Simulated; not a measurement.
Input

```yaml
crystal:
  lattice:
    - [2.7329762503, 0.0, 0.0]
    - [-1.3664881251, 2.3668268607, 0.0]
    - [0.0, 0.0, 4.3033319778]
  atoms:
    - { symbol: Ru, position: [0.3333333333, 0.6666666667, 0.25] }
    - { symbol: Ru, position: [0.6666666667, 0.3333333333, 0.75] }
hamiltonian:
  xc: revpbe
  pseudopotentials:
    kind: paw_fr
    paw:
      Ru: "pseudopotentials/Ru.paw"
basis:
  ecutwfc: 420
  fft_grid_basis: typed
kpoints:
  mp_grid: { grid: [13, 13, 7], shift: [0, 0, 0] }
magnetization:
  noncollinear: true
  spin_orbit: true
scf:
  occupations: { method: fermi_dirac, width: 0.1 }
```

and its output:

```
Engine: dft, x86_64-unknown-linux-gnu
Pseudopotentials: kind: paw_fr
Pseudopotential: Ru, paw_fr, valence charge 16, recommended cutoff 420 eV (normal) 
Functional definition: revPBE
  parameter kappa = 1.245
  parameter beta = 0.06672455060314922
  exchange = pbe_x(kappa = kappa, mu = beta*pi^2/3)
  correlation = pbe_c(beta = beta)
non-collinear run that drives no moment, with spin-orbit: no starting moment large enough to seed its density (crystal.atoms[].spin), no starting occupations that ask for one, no magnetisation constraint and no magnetic field, so the semilocal B_xc is pinned to zero
Crystal: 2 atoms, lattice volume = 27.836 Å³
Basis set: ecut = 420 eV, 537 PW (Γ)
Bands: 40, of which v1, the nominal top of the filled ones, is band 32 counted from 1 (31 counted from 0)
Symmetry: 24 space group operations + 24 with time reversal
Magnetic group: BNS 194.264 (UNI 1494), of the structure as read, at distance tolerance 3.0e-5 Å
k-points: 84 of 1183
Projection manifold: j_resolved (fully-relativistic pseudo-atomic orbitals)
Non-local potential: Ru, projectors of the file, l = 0: 3, l = 1: 4, l = 2: 4, l = 3: 2
PAW form: soft (Blöchl's): semilocal exchange-correlation on the pseudo side does not see the compensation charge
PAW frozen core: Ru, regenerated for the run's functional, and the local potential with it (the file was generated under x = pbe(κ = 0.804, μ = 0.2195149727645171), c = pbe(β = 0.06672455060314922))
PAW one-centre angular grid: Ru, 590 points (default); XC on 64 Gauss nodes
Initial density: superposition of atomic densities (chi_scale 0.1, normalization cell)
Initial wavefunctions: pseudopotential atomic-orbital guess
Functional: x = revpbe(κ = 1.245, μ = 0.2195149727645171), c = pbe(β = 0.06672455060314922)
SCF iter   1: F=—  HF=-11772.142513 eV  |F-HF|=—  |Δ(HF+E_count)|=         —  Δρ=1.20e-1  dr2=3.94e0  dr2_m=0.00e0 (ungated)  ethr=3.10e-3  |M|=0.00e0 ∫|m|=0.00e0 μB  |m|>n=0.0e0 m-floor=0.0e0 τ_xc=0.0e0  β_m=0.30  ⟨swp⟩=7.7  Hψ=8037  notcnv=0
SCF iter   2: F=—  HF=-11771.435357 eV  |F-HF|=—  |Δ(HF+E_count)|=   7.07e-1  Δρ=7.99e-2  dr2=1.75e0  dr2_m=0.00e0 (ungated)  ethr=3.10e-3  |M|=0.00e0 ∫|m|=0.00e0 μB  |m|>n=0.0e0 m-floor=0.0e0 τ_xc=0.0e0  β_m=0.59  ⟨swp⟩=2.6  Hψ=3087  notcnv=0
SCF iter   3: F=—  HF=-11770.907101 eV  |F-HF|=—  |Δ(HF+E_count)|=   5.28e-1  Δρ=1.07e-2  dr2=1.24e-2  dr2_m=0.00e0 (ungated)  ethr=3.10e-3  |M|=0.00e0 ∫|m|=0.00e0 μB  |m|>n=0.0e0 m-floor=0.0e0 τ_xc=0.0e0  β_m=0.77  ⟨swp⟩=2.3  Hψ=3051  notcnv=0
SCF iter   4: F=—  HF=-11770.916948 eV  |F-HF|=—  |Δ(HF+E_count)|=   9.85e-3  Δρ=1.81e-3  dr2=8.42e-4  dr2_m=0.00e0 (ungated)  ethr=3.86e-5  |M|=0.00e0 ∫|m|=0.00e0 μB  |m|>n=0.0e0 m-floor=0.0e0 τ_xc=0.0e0  β_m=0.89  ⟨swp⟩=2.0  Hψ=3366  notcnv=0
SCF iter   5: F=—  HF=-11770.916728 eV  |F-HF|=—  |Δ(HF+E_count)|=   2.20e-4  Δρ=1.41e-4  dr2=3.21e-6  dr2_m=0.00e0 (ungated)  ethr=2.63e-6  |M|=0.00e0 ∫|m|=0.00e0 μB  |m|>n=0.0e0 m-floor=0.0e0 τ_xc=0.0e0  β_m=0.88  ⟨swp⟩=2.1  Hψ=2606  notcnv=0
SCF iter   6: F=—  HF=-11770.916727 eV  |F-HF|=—  |Δ(HF+E_count)|=   1.16e-6  Δρ=1.76e-5  dr2=3.51e-8  dr2_m=0.00e0 (ungated)  ethr=3.13e-10  |M|=0.00e0 ∫|m|=0.00e0 μB  |m|>n=0.0e0 m-floor=0.0e0 τ_xc=0.0e0  β_m=0.82  ⟨swp⟩=3.0  Hψ=4742  notcnv=0
SCF iter   7: F=-11770.916727 eV  HF=-11770.916727 eV  |F-HF|=9.59e-10  |Δ(HF+E_count)|=   7.93e-9  Δρ=3.56e-6  dr2=2.09e-9  dr2_m=0.00e0 (ungated)  ethr=1.10e-10  |M|=0.00e0 ∫|m|=0.00e0 μB  |m|>n=0.0e0 m-floor=0.0e0 τ_xc=0.0e0  ⟨swp⟩=1.0  Hψ=4995  notcnv=0
SCF 1 converged in 7 iterations: F = -11770.916727 eV  dr2 = 2.09e-9
SCF converged after 7 iterations
Magnetization: |M| = 0.0000 μB,  M = (+0.0000, +0.0000, +0.0000) μB
Absolute magnetization: 0.0000 μB (∫|m|)
  site 0: m = (+0.0000, +0.0000, +0.0000) μB, |m| = 0.0000 μB  (R = 1.10 Å)
  site 1: m = (+0.0000, +0.0000, +0.0000) μB, |m| = 0.0000 μB  (R = 1.10 Å)
Free energy (F): -11770.916727 eV
Harris-Foulkes:  -11770.916727 eV  (|F-HF|=9.59e-10)
Internal energy: -11770.855324 eV  (E = F + TS)
E sigma→0 (E₀):  -11770.886025 eV
Entropy (-TS):   -0.061403 eV (-30.701 meV/atom)
Fermi energy:    22.911926 eV
--- Per-component energies (eV) ---
  E_band       = -125.336336
  E_kinetic    = 1026.613595
  E_local      = -2566.210728  (includes V_loc(G=0)·N_el)
  E_nonlocal   = 683.923748
  E_hartree    = 825.115956
  E_xc         = -380.856096
  E_vxc        = -477.746970  (∫ρ·V_xc dr)
  E_paw        = -6934.053129  (= ΣΔE_a)
  E_vpaw       = -442.149483  (= ΣTr[D̂ρ^β])
  E_aug_tail   = -0.000361  (compensation charges beyond the density's cutoff)
  E_ewald      = -4425.244166
  E_core_change = -0.144143  (= ΣΔE_core)
  E_smearing   = -0.061403  (= −TS)
  E_closure    = 0.000000  (closes the sum)
  Σ components = -11770.916727   (vs F -11770.916727, Δ=0.00e0)
```

Time and hardware: the run behind this (2 atoms in its input) took 14 s of wall time on one thread (processor not recorded). The program was a development build.
